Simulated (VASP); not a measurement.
# CuI under changes of volume

One of the cells (24.853 Å³/atom); the others are scaled copies at fixed shape and fractional positions:

```
Cu I
1.0
     3.67678    0.00000    0.00000
     0.00000    3.67678    0.00000
     0.00000    0.00000    3.67678
Cu I
1 1
Direct
  0.50000 0.50000 0.50000
  0.00000 0.00000 0.00000
```

The cell was built by a generator and needn't be a form met in nature.

* Program: VASP 6.6.1
* Functional: PBE
* Potentials or basis: VASP PAW PBE potentials, release 64 (Cu, I)
* Cutoff: 520 eV
* k mesh: 7 × 7 × 7
* Occupations: fermi-dirac, width 0.05 eV
* Spin: no spin polarisation

| volume (Å³/atom) | energy over the lowest point (meV/atom) | pressure (GPa) |
| --- | --- | --- |
| 22.903 | ? | ? |
| 23.391 | 4.19 | 1.4 |
| 23.878 | 0.79 | 0.6 |
| 24.853 | 0.00 | -0.6 |
| 25.340 | 2.32 | -1.1 |
| 25.827 | 6.23 | -1.6 |

Task: What does the run at 22.903 Å³/atom give?

Result: Energy over the lowest point 9.75 meV/atom; pressure 2.2 GPa.

Worked out: A Birch-Murnaghan fit of order 3 (a polynomial in V^(-2/3)) to the other rows has its minimum at 24.46 Å³/atom with B0 = V·E''(V) = 31 GPa and B' = 3.1. It gives 9.85 meV/atom at 22.903 Å³/atom, against the run's 9.75, and -dE/dV = 2.2 GPa, against 2.2.

Energies are extrapolated to zero smearing.

Caveats: the run has no spin polarisation.

Timing: 6 timed runs behind this (PBE equation of state; inputs of 2 atoms) took 14 to 15 s of wall time each (median 14 s), on one MPI rank of Intel Xeon Platinum 8259CL (Skylake/Cascade Lake). Launch command: `mpirun -np 1 vasp_std > vasp.out`. The hosts were shared with other jobs.
